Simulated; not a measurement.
Theory: DFT PBE, scalar-relativistic, plane waves, PAW. Cutoff 420 eV, Γ-centred meshes of about 0.25 Å⁻¹ or finer for metals and 0.3 Å⁻¹ for insulators (2π included), Gaussian smearing. Collinear spin where magnetic atoms keep a moment.

Temperature and zero-point effects are left out.

Compare these two cells of CaRu₂O₄, each relaxed at this level.

A. (ferromagnetic moments up to 0.6 μB)

```yaml
crystal:
  lattice:
    - [1.59193, -4.92710, 0.00000]
    - [1.59193, 4.92710, 0.00000]
    - [0.00000, 0.00000, 10.03914]
  atoms:
    - { symbol: Ca, position: [0.38013, 0.61987, 0.25000] }
    - { symbol: Ca, position: [0.61987, 0.38013, 0.75000] }
    - { symbol: Ru, position: [0.13198, 0.86802, 0.42954] }
    - { symbol: Ru, position: [0.13198, 0.86802, 0.07046] }
    - { symbol: Ru, position: [0.86802, 0.13198, 0.92954] }
    - { symbol: Ru, position: [0.86802, 0.13198, 0.57046] }
    - { symbol: O, position: [0.04508, 0.95492, 0.25000] }
    - { symbol: O, position: [0.95492, 0.04508, 0.75000] }
    - { symbol: O, position: [0.75865, 0.24135, 0.39141] }
    - { symbol: O, position: [0.75865, 0.24135, 0.10859] }
    - { symbol: O, position: [0.24135, 0.75865, 0.89141] }
    - { symbol: O, position: [0.24135, 0.75865, 0.60859] }
    - { symbol: O, position: [0.50000, 0.50000, 0.00000] }
    - { symbol: O, position: [0.50000, 0.50000, 0.50000] }
```

B. (ferromagnetic moments up to 0.7 μB)

```yaml
crystal:
  lattice:
    - [0.00000, 4.46974, 4.46974]
    - [4.46974, 0.00000, 4.46974]
    - [4.46974, 4.46974, 0.00000]
  atoms:
    - { symbol: Ca, position: [0.50000, 0.50000, 0.50000] }
    - { symbol: Ca, position: [0.75000, 0.75000, 0.75000] }
    - { symbol: Ru, position: [0.12500, 0.12500, 0.12500] }
    - { symbol: Ru, position: [0.62500, 0.12500, 0.12500] }
    - { symbol: Ru, position: [0.12500, 0.62500, 0.12500] }
    - { symbol: Ru, position: [0.12500, 0.12500, 0.62500] }
    - { symbol: O, position: [0.89292, 0.32123, 0.89292] }
    - { symbol: O, position: [0.92877, 0.35708, 0.35708] }
    - { symbol: O, position: [0.89292, 0.89292, 0.32123] }
    - { symbol: O, position: [0.35708, 0.92877, 0.35708] }
    - { symbol: O, position: [0.32123, 0.89292, 0.89292] }
    - { symbol: O, position: [0.35708, 0.35708, 0.92877] }
    - { symbol: O, position: [0.35708, 0.35708, 0.35708] }
    - { symbol: O, position: [0.89292, 0.89292, 0.89292] }
```

Problem. Which form is favoured at zero pressure, and by what margin per atom?

Solution. B is lower, by 7 meV/atom. A has space group Cmcm (No. 63), 11.2 Å³/atom and no gap on its mesh; B has the spinel type, space group Fd-3m (No. 227), 12.8 Å³/atom and no gap. Counting O atoms around Ca and Ru (those within 1.25 times the shortest such distance or 1.15 times the sum of covalent radii; a plus sign parts nearer from farther groups), A has Ca 6+2, Ru 6 and B has Ca 4, Ru 6. The lower one is the more open, so pressure narrows the difference. Both come from trial cells of a structure search, whose lowest cell (P2_1, 12.5 Å³/atom) lies 83 meV/atom below the lower of the two.

The k mesh leaves some 4 meV/atom of noise in the energy of each metallic cell. The magnetic state reached may not be the lowest. Cells relaxed within their symmetry can be saddle points. Some structure types and database cells were kept out of the candidates from the start, so a known form may be missing.

Run times: 3 of the runs behind this (PBE cell relaxation; inputs of 14 atoms) needed 4.4 to 26 min of wall time each, on 1 to 4 threads of Intel Xeon at 2.5 GHz (Skylake/Cascade Lake). Launch command of the longest: `dft run input.yaml --threads 1 --pin off --max-ram 2560MiB --backend cpu --events-out ev --progress --plain --runs-dir out`. The hosts were shared, so the times are rough. The program was a development build.
